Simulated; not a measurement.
## Relaxing cobalt (dhcp)

Level of theory: DFT, LDA (PW92), plane waves (420 eV) with PAW, scalar-relativistic. The PAW files were generated under PBE, with cores re-solved for the functional.

k-point mesh 14×14×4, Fermi-Dirac smearing 0.1 eV, no spin polarisation. Cell and atoms relax.

Starting structure:

```yaml
crystal:
  lattice:
    - [2.5018845205, 0.0, 0.0]
    - [-1.2509422603, 2.1666955521, 0.0]
    - [0.0, 0.0, 8.1711548441]
  atoms:
    - { symbol: Co, position: [0.0, 0.0, 0.0] }
    - { symbol: Co, position: [0.0, 0.0, 0.5] }
    - { symbol: Co, position: [0.3333333333, 0.6666666667, 0.25] }
    - { symbol: Co, position: [0.6666666667, 0.3333333333, 0.75] }
hamiltonian:
  xc: lda
  pseudopotentials:
    kind: paw
    paw:
      Co: "pseudopotentials/Co.paw"
basis:
  ecutwfc: 420
  fft_grid_basis: typed
kpoints:
  mp_grid: { grid: [14, 14, 4], shift: [0, 0, 0] }
magnetization:
  spin_polarized: false
scf:
  occupations: { method: fermi_dirac, width: 0.1 }
relax:
  max_steps: 60
  f_tol: 0.01
  cell: {}
```

Task: What cell does the relaxation end in?

Result: P6_3/mmc with a = 2.390 Å, c = 7.781 Å (c/a = 3.255); 9.63 Å³ per atom against 11.07 at the start (-13.1 %).

Task: How much energy does the relaxation gain?

Result: 161.6 meV per atom.

Path of the relaxation (the plane waves are chosen anew near the end, which can shift the energy a little):

```json
{"step": "0", "E − E(final) (meV/atom)": "161.63", "V (Å³/atom)": "11.074", "P (GPa)": "-31.21", "max force (eV/Å)": "0.000"}
{"step": "1", "E − E(final) (meV/atom)": "25.13", "V (Å³/atom)": "10.161", "P (GPa)": "-14.58", "max force (eV/Å)": "0.000"}
{"step": "2", "E − E(final) (meV/atom)": "1.02", "V (Å³/atom)": "9.477", "P (GPa)": "5.30", "max force (eV/Å)": "0.000"}
{"step": "3", "E − E(final) (meV/atom)": "-1.21", "V (Å³/atom)": "9.636", "P (GPa)": "-0.06", "max force (eV/Å)": "0.000"}
{"step": "4", "E − E(final) (meV/atom)": "-1.21", "V (Å³/atom)": "9.634", "P (GPa)": "0.00", "max force (eV/Å)": "0.000"}
{"step": "5", "E − E(final) (meV/atom)": "0.01", "V (Å³/atom)": "9.634", "P (GPa)": "-0.28", "max force (eV/Å)": "0.000"}
{"step": "6", "E − E(final) (meV/atom)": "-0.02", "V (Å³/atom)": "9.625", "P (GPa)": "0.00", "max force (eV/Å)": "0.000"}
{"step": "7", "E − E(final) (meV/atom)": "0.00", "V (Å³/atom)": "9.625", "P (GPa)": "0.00", "max force (eV/Å)": "0.000"}
```

Spin polarisation is off here; a magnetic state may lie lower.

Timing: the run behind this (4 atoms in its input) took 36 s (wall time) on 2 threads (processor not recorded). The program was a development build.
